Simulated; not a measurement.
## ThTe (CsCl-type structure)

The computed numbers are results of PBE with spin–orbit coupling (two-component spinors) in a plane-wave PAW code at 420 eV, 10×10×10 k-mesh, Gaussian smearing of 0.05 eV. The datasets are the program's generated set soft_2.

```
Th Te
1.0
     3.85268    0.00000    0.00000
     0.00000    3.85268    0.00000
     0.00000    0.00000    3.85268
Th Te
1 1
Direct
  0.00000 0.00000 0.00000
  0.50000 0.50000 0.50000
```

The start was a prototype's sites filled with these elements; the Crystallography Open Database holds the compound in this structure.

The cell is relaxed to zero pressure at this level.

The cell has space group Pm-3m (read at 0.01 Å). In it the stress is -0.11, -0.11, -0.11, 0.00, 0.00, 0.00 GPa and the largest force component 0.000 eV/Å. Each change below starts from this cell, without further relaxation. Stress is in GPa, positive in compression, in the order xx, yy, zz, yz, xz, xy; energies are counted from the cell above and are free energies with the smearing's entropy, which match forces and stress in a metal.

Question: What happens when atom 1 (Th) is moved by 0.12 Å along y?

Answer: The energy changes by 28.6 meV per cell, and the force on it along the shift is -0.479 eV/Å (−F/u = 3.99 eV/Å²). Stress: 0.28, 0.20, 0.28, 0.00, 0.00, 0.00.
| atom | Fx (eV/Å) | Fy | Fz |
| --- | --- | --- | --- |
| Th1 | 0.000 | -0.479 | 0.000 |
| Te2 | 0.000 | 0.479 | 0.000 |
In a harmonic crystal the energy would rise by −½F·u = ½ × 3.99 × 0.12² eV = 28.8 meV, which matches.

Question: What stress follows from an engineering strain of 2 % in zz, atoms carried along?

Answer: -0.97, -0.97, -3.07, 0.00, 0.00, 0.00 GPa; the energy changes by 11.6 meV per cell.
The change of the stress over the strain gives a clamped-atom stiffness of about 148 GPa for this component, a secant value that lies under the elastic constant in tension and over it in compression, by several per cent for each per cent of strain.
In a harmonic crystal the energy would rise by V(½Cε² − σ₀ε), with σ₀ the stress of the unstrained cell, = 11.3 meV, which matches.

Timing: 3 timed runs behind this (inputs of 2 atoms) needed 12 to 24 s of wall time each, on 4 threads of Intel Xeon Platinum 8488C (Sapphire Rapids). Launch command: `dft run input.yaml --threads 4 --pin off --max-ram 8192MiB --backend cpu --events-out ev --progress --plain --runs-dir out`. The hosts were shared, and the program was a development build.
